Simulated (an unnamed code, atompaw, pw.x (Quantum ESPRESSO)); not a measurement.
**From atom to crystal: PAW (atompaw) potential for zirconium**

* Element: Zr (Z = 40)
* Generator: atompaw 4.2.0.5
* Type: PAW
* Functional: LDA (PW92)
* Relativity: scalar-relativistic
* Frozen core: [Ar] 3d10 4s2
* Valence charge: 10
* Reference configuration: 4p6 4d2 5s2 5p0
* Partial waves: 5s (bound): rc 2.85 bohr; 5s channel at 0.05 Ry: rc 2.85 bohr; 4p (bound): rc 2.30 bohr; 5p (bound, empty): rc 2.85 bohr; 4d (bound): rc 2.85 bohr; 4d channel at 3.7 Ry: rc 1.70 bohr
* Local potential: bessel scheme, radius 2.00 bohr
* Core correction: smooth core density matched at 1.50 bohr
* Augmentation charge: gaussian compensation charge, radius 2.70 bohr; PAW radius 2.85 bohr; waves and projectors: custom polynom2 7 10 vanderbiltortho

Atomic tests: cutoffs needed: 21 Ry and 40 Ry (the cutoffs (Ry, on a coarse ladder) from which the occupation-weighted sum of valence levels, in a spherical-Bessel basis at the reference potential, stays within 10 and 1 mRy of its value at 400 Ry); ghost test: no extra level below or beside the all-electron valence levels (s, p, d, f tested) (spherical-Bessel basis up to 400 Ry, 20 bohr box); lowest eigenvalue of the overlap operator: 0.48 (s channel).

Crystal test: fcc Zr in pw.x 7.5, no spin, 13³ k-points, Fermi–Dirac smearing 0.01 Ry, cutoffs 50/500 Ry. The reference is all-electron LAPW (unnamed code) with the same functional, mesh and smearing; V0 and B0 come from Birch–Murnaghan fits to the pressures at five volumes. Errors are pseudo minus all-electron; Δ is the rms difference of the E(V) curves that follow from these fits, minima aligned, over ±6 % about the mean V0. Mesh and smearing are coarse, so the numbers serve the comparison and aren't converged zero-temperature values; the lattice is a test structure that the element need not adopt.

| V (Å³/atom) | P all-electron (GPa) | P pseudo (GPa) |
| --- | --- | --- |
| 20.529 | 5.71 | 10.57 |
| 21.069 | 2.78 | 7.27 |
| 21.609 | 0.14 | 4.30 |
| 22.149 | -2.23 | 1.62 |
| 22.689 | -4.36 | -0.79 |

All-electron: a0 = 4.424 Å (V0 = 21.64 Å³/atom), B0 = 99.5 GPa.

Pseudopotential: mean pressure error (GPa): +4.19; a0 (Å): 4.482; a0 error (%): +1.32; B0 error (%): -0.9; Δ (meV/atom): 18.8. This is a poor potential for the solid.

Question: At the middle volume, how do free energy and pressure move when the wave cutoff is lowered (ecutrho held at 500 Ry)?

Answer:

```csv
cutoff (Ry),shift of F (meV/atom),shift of P (GPa)
22,+53.7,-1.66
30,+21.0,+0.01
40,+3.6,+0.10
```

The 8 pw.x runs together took about 2.6 min on one core of a shared server CPU.
